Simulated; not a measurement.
# Calculated with an electronic-structure code: MoF$_{3}$, relaxation

Input:

```yaml
crystal:
  lattice:
    - [4.01501382, 0.0, 0.0]
    - [0.0, 4.01501382, 0.0]
    - [0.0, 0.0, 4.01501382]
  atoms:
    - { symbol: Mo, position: [0.0, 0.0, 0.0], spin: 3.0 }
    - { symbol: F, position: [0.5, 0.0, 0.0] }
    - { symbol: F, position: [0.0, 0.5, 0.0] }
    - { symbol: F, position: [0.0, 0.0, 0.5] }
kpoints:
  mp_grid: { grid: [6, 6, 6], shift: [0, 0, 0] }
magnetization:
  spin_polarized: true
scf:
  occupations: { method: fermi_dirac, width: 0.0395 }
  lower_state_search: "off"
hamiltonian:
  pseudopotentials: { kind: paw }
  xc: pbe
  hubbard:
    projectors: all-electron-ortho-atomic
    sites: [{ species: Mo, l: d, u_eff: 3.09 }]
basis:
  ecutwfc: 420
  fft_grid_basis: typed
relax:
  max_steps: 80
  cell: { p_target: 0.0 }
  f_tol: 0.03
output:
  forces: true
  stress: true
  eigenvalues: true
  bader: true
  populations: true
  elf: true
  write_potential: true
  volumetric_format: npy
  dos:
    e_range: [-12, 8]
    de: 0.05
    projected: { site_lists: { F: [F], Mo: [Mo] } }
  write_density: true
checkpoint:
  read: saved_state
```

The command:

```bash
dft run input.yaml --threads 2 --pin off --max-ram 4096MiB --backend cpu --events-out ev --progress --plain --runs-dir out
```

Origin of the cell: a known structure type with other elements, at an estimated volume, so it need not be a known compound.

The saved state is a converged single point of the same cell, with its larger moments on Mo1 up.

Excerpt of the output:

```
Mo: projections on atomic orbitals take those of the free atom [Ar 3d10] 4s2 4p6 4d5 5s1, of charge +0.00 (hamiltonian.pseudopotentials.projection_atoms); the dataset's partial waves leave at […]
F: projections on atomic orbitals take those of the free atom [He] 2s2 2p5, of charge +0.00 (hamiltonian.pseudopotentials.projection_atoms); the dataset's partial waves leave at most 1.6e-8 o […]
Pseudopotentials: kind: paw
Pseudopotential: Mo, paw, valence charge 14, recommended cutoff 420 eV (normal), Mo.paw
Pseudopotential: F, paw, valence charge 7, recommended cutoff 420 eV (normal), F.paw
Functional definition: PBE
  exchange = pbe_x(kappa = kappa, mu = beta*pi^2/3)
  correlation = pbe_c(beta = beta)
Crystal: 4 atoms, lattice volume = 64.723 Å³
Basis set: ecut = 420 eV, 1309 PW (Γ), exchange–correlation on 54×54×54 points (8 copies of the dense FFT grid, shifted against one another)
Bands: 23, of which v1, the nominal top of the filled ones, is band 18 counted from 1 (17 counted from 0)
[… 10 lines left out …]
Starting moments: Σ|m| = 3 μB on 1 of 4 sites; this step starts from the density that it was given
Functional: x = pbe(κ = 0.804, μ = 0.219515), c = pbe(β = 0.066725)
SCF iter   1: F=—  HF=-7379.513754 eV  Δρ=1.04e-2  dr2=7.92e-3  dr2_m=8.54e-3  M=3.000 μB ∫|m|=3.031 μB
SCF iter   2: F=—  HF=-7379.580942 eV  Δρ=7.32e-3  dr2=3.91e-3  dr2_m=4.16e-3  M=3.000 μB ∫|m|=3.031 μB
SCF iter   3: F=—  HF=-7379.662031 eV  Δρ=1.99e-3  dr2=3.22e-5  dr2_m=1.94e-3  M=3.000 μB ∫|m|=3.031 μB
SCF iter   4: F=—  HF=-7379.686080 eV  Δρ=1.68e-4  dr2=4.63e-5  dr2_m=1.52e-6  M=3.000 μB ∫|m|=3.031 μB
SCF iter   5: F=—  HF=-7379.686097 eV  Δρ=1.26e-4  dr2=2.91e-5  dr2_m=8.53e-7  M=3.000 μB ∫|m|=3.031 μB
SCF iter   6: F=—  HF=-7379.686109 eV  Δρ=9.24e-5  dr2=1.70e-5  dr2_m=4.77e-7  M=3.000 μB ∫|m|=3.031 μB
SCF iter   7: F=—  HF=-7379.686123 eV  Δρ=2.98e-5  dr2=1.79e-6  dr2_m=7.59e-9  M=3.000 μB ∫|m|=3.031 μB
SCF iter   8: F=-7379.686123 eV  HF=-7379.686123 eV  Δρ=9.53e-6  dr2=6.78e-8  dr2_m=4.99e-9  M=3.000 μB ∫|m|=3.031 μB
relax step   1: F+E_penalty+E_count = -7379.686123 eV  Δ(F+E_penalty+E_count) = +0.000e0 eV  max|allowed force component| = 0.0 eV/Å  Δτ_max = 0.0000 Å  P = +11.855 GPa  Ω = 64.723 Å³  (8 SCF […]
relax step   2: F+E_penalty+E_count = -7379.876981 eV  Δ(F+E_penalty+E_count) = -1.909e-1 eV  max|allowed force component| = 0.0 eV/Å  Δτ_max = 0.0000 Å  P = +1.304 GPa  Ω = 70.036 Å³  energy […]
relax step   3: F+E_penalty+E_count = -7379.877961 eV  Δ(F+E_penalty+E_count) = -9.795e-4 eV  max|allowed force component| = 0.0 eV/Å  Δτ_max = 0.0000 Å  P = +0.133 GPa  Ω = 70.753 Å³  energy […]
relax step   4: F+E_penalty+E_count = -7379.877742 eV  Δ(F+E_penalty+E_count) = +2.181e-4 eV  max|allowed force component| = 0.0 eV/Å  Δτ_max = 0.0000 Å  P = +0.001 GPa  Ω = 70.835 Å³  energy […]
relax step   5: F+E_penalty+E_count = -7379.914043 eV  Δ(F+E_penalty+E_count) = -3.630e-2 eV  max|allowed force component| = 0.0 eV/Å  Δτ_max = 0.0000 Å  P = +0.967 GPa  Ω = 70.835 Å³  stress off target by 9.67e-1 GPa […]
relax step   6: F+E_penalty+E_count = -7379.914105 eV  Δ(F+E_penalty+E_count) = -6.175e-5 eV  max|allowed force component| = 0.0 eV/Å  Δτ_max = 0.0000 Å  P = +0.128 GPa  Ω = 71.443 Å³  energy […]
relax step   7: F+E_penalty+E_count = -7379.913832 eV  Δ(F+E_penalty+E_count) = +2.733e-4 eV  max|allowed force component| = 0.0 eV/Å  Δτ_max = 0.0000 Å  P = +0.006 GPa  Ω = 71.533 Å³  energy […]
relax step   8: F+E_penalty+E_count = -7379.916176 eV  Δ(F+E_penalty+E_count) = -2.344e-3 eV  max|allowed force component| = 0.0 eV/Å  Δτ_max = 0.0000 Å  P = +0.026 GPa  Ω = 71.533 Å³  stress off target by 2.61e-2 GPa […]
WARN: The input density's exchange-correlation potential varies sharply where the density is thin. Do not read a vacuum level from v_tot or v_xc, or from such a field of the output density. O […]
SCF 8 converged in 6 iterations: F = -7379.916176 eV  dr2 = 6.81e-12
basis re-selected at this cell: Δ(F+E_penalty+E_count) = -2.344e-3 eV, ΔP = +0.020 GPa vs the last step (what re-selecting the basis moved, of the pressure what is left beyond the Pulay corre […]
SCF converged after 6 iterations
Magnetization: 3.0000 μB (19.0000 up, 16.0000 down)
Absolute magnetization: 3.0485 μB (∫|ρ↑−ρ↓|, with the PAW one-centre terms)
Spin contamination: 0.0050 ħ² per cell (⟨S²⟩ above its minimum at these occupations)
Per-site moments (μB) at R_I (Å): [(1.762688, 0.856176), (0.058838, 0.856176), (0.058838, 0.856176), (0.058838, 0.856176)]
Free energy (F): -7379.916176 eV
Harris-Foulkes:  -7379.916176 eV  (|F-HF|=3.46e-11)
Internal energy: -7379.916176 eV  (E = F + TS)
E sigma→0 (E₀):  -7379.916176 eV
Fermi energy:    4.835746 eV
--- Per-component energies (eV) ---
  E_band       = -439.252535
  E_kinetic    = 1054.763897
  E_local      = -4009.554193  (includes V_loc(G=0)·N_el)
  E_nonlocal   = 366.124359
  E_hartree    = 1513.075422
  E_xc         = -418.992353
  E_vxc        = -530.372540  (∫ρ·V_xc dr)
  E_hubbard    = 1.471051  (on-site DFT+U / exact-exchange correction)
  E_vhub       = -3.288313  (the Hubbard potential's part of the band-sum identity)
  E_paw        = -3804.017279  (= ΣΔE_a)
  E_vpaw       = -343.082899  (= ΣTr[D̂ρ^β])
  E_aug_tail   = 0.006213  (compensation charges beyond the density's cutoff)
  E_ewald      = -2082.793294
  E_smearing   = -0.000000  (= −TS)
  Σ components = -7379.916176   (vs F -7379.916176, Δ=0.00e0)
--- Forces (eV/Å), atoms counted from 1 ---
  atom   1  Mo     0.000000    -0.000000    -0.000000
  atom   2  F      0.000000    -0.000000    -0.000000
  atom   3  F      0.000000     0.000000     0.000000
  atom   4  F      0.000000    -0.000000     0.000000
  max |Σ_I F_I| component: 0.0 eV/Å
--- Stress (GPa, compression-positive) ---
        0.026133      -0.000000       0.000000
       -0.000000       0.026133       0.000000
        0.000000       0.000000       0.026133
  P = ⅓ Tr σ = 0.0261 GPa (0.261 kbar)
Occupation matrices written to <dir>
--- Relaxed structure (6 steps of the walk, 6 accepted, 2 SCFs on fresh bases) ---
  F+E_penalty+E_count = -7379.916176 eV   max|allowed force component| = 0.0 eV/Å   (the final SCF, on the basis selected at the relaxed cell)
  cell:  # Å, volume = 71.5331 Å³
    - [4.151155, 0.0, 0.0]
    - [0.0, 4.151155, 0.0]
    - [0.0, 0.0, 4.151155]
  atoms:
    - { symbol: Mo, position: [0.0, 0.0, 0.0] }
    - { symbol: F, position: [0.5, 0.0, 0.0] }
    - { symbol: F, position: [0.0, 0.5, 0.0] }
    - { symbol: F, position: [0.0, 0.0, 0.5] }
--- Löwdin populations: 4 sites ---
  site symbol       q [e]    m [muB]
     0     Mo     12.3205     2.7395
     1      F      7.5072     0.0629
     2      F      7.5072     0.0629
     3      F      7.5072     0.0629
  spilling = 0.004512 (of n_electrons = 35.000000)
--- Bader charges: 4 sites ---
  site symbol  charge [e]  shift [e]    m [muB]
     0     Mo      2.1956     0.0003     2.6388
     1      F     -0.7319     0.0001     0.1204
     2      F     -0.7319     0.0001     0.1204
     3      F     -0.7319     0.0001     0.1204
  estimated error of the sums over rays = 1.0e-4 e
```

Before:

Space group Pm-3m (No. 221); the run's cell has a = 4.015 Å, b = 4.015 Å, c = 4.015 Å, α = 90.00°, β = 90.00°, γ = 90.00°. Shortest distances: F–Mo 2.01 Å, F–F 2.84 Å.

After:

Space group Pm-3m (No. 221); the run's cell has a = 4.151 Å, b = 4.151 Å, c = 4.151 Å, α = 90.00°, β = 90.00°, γ = 90.00°. Shortest distances: F–Mo 2.08 Å, F–F 2.94 Å.

```
Free energy lowered by                                  : 57.5 meV/atom
Volume change                                           : 10.52 %
Final pressure                                          : 0.03 GPa
Relaxation steps listed                                 : 8
Gap on the mesh                                         : 1.97 eV
Site moments at the end (small spheres, which read low) : Mo1 +1.8 μB
Total moment                                            : 3.00 μB
```

Caveats: the exchange-correlation potential is rough where the density is thin; the magnetic state was chosen at the start cell and may not be the lowest after relaxing; the relaxation held the start's symmetry, so the end may be a saddle point.

Time: 33 s on 2 threads of Arm Neoverse V1 (shared host), peak memory 0.38 GiB, from a saved density.
